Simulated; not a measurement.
## Notes on MnGaNi

```xyz
6
Lattice="4.2380 0.0000 0.0000 -2.1190 3.6702 0.0000 0.0000 0.0000 5.4600" Properties=species:S:1:pos:R:3 pbc="T T T"
Ga   -0.0002    2.4469    4.0950
Ga    2.1188    1.2233    1.3650
Ni   -0.0002    2.4469    1.3650
Ni    2.1188    1.2233    4.0950
Mn    0.0000    0.0000    0.0000
Mn    0.0000    0.0000    2.7300
```

Level: a composed functional ({exchange: {rpbe: 0.79, b88: 0.21}, correlation: pbe}), no spin polarisation; 420 eV; 9×9×6 Γ-centred mesh; fermi-dirac occupations (width 0.1 eV); the program, fixed geometry.

Contacts: Ga–Ni at 2.45 Å: least valence density 0.34 e/Å³ and ELF 0.33 there. Mn–Mn at 2.73 Å: least valence density 0.27 e/Å³ and ELF 0.35 there. Ga–Mn at 2.80 Å: least valence density 0.22 e/Å³ and ELF 0.27 there. These are pseudo-fields; inside the PAW spheres they differ from the all-electron ones.
Stress: The pressure is -17.0 GPa (compression positive), so with the atoms held at these fractions the cell would first shrink. The principal stresses -21.5, -14.7, -14.7 GPa differ, so its shape would change too.
Electronic structure: It is a metal, with about 14 states/eV a cell as the mean within 0.25 eV of the Fermi level, mostly Mn d (74 %) and Ni d (20 %).
Charges: Bader charges in e: Mn +0.31, Ga +0.07, Ni -0.38. In the mean Mn gives up most and Ni takes most.

Origin: a known structure type with other elements, at an estimated volume, so it need not be a known compound. Caveats: no spin polarisation, so a magnetic state may lie lower; forces of this functional can be a tenth off on these datasets; atoms or cell far from equilibrium.

Timing: the run behind this (6 atoms in its input) needed 83 s (wall time) on one thread (processor not recorded). The program was a development build.
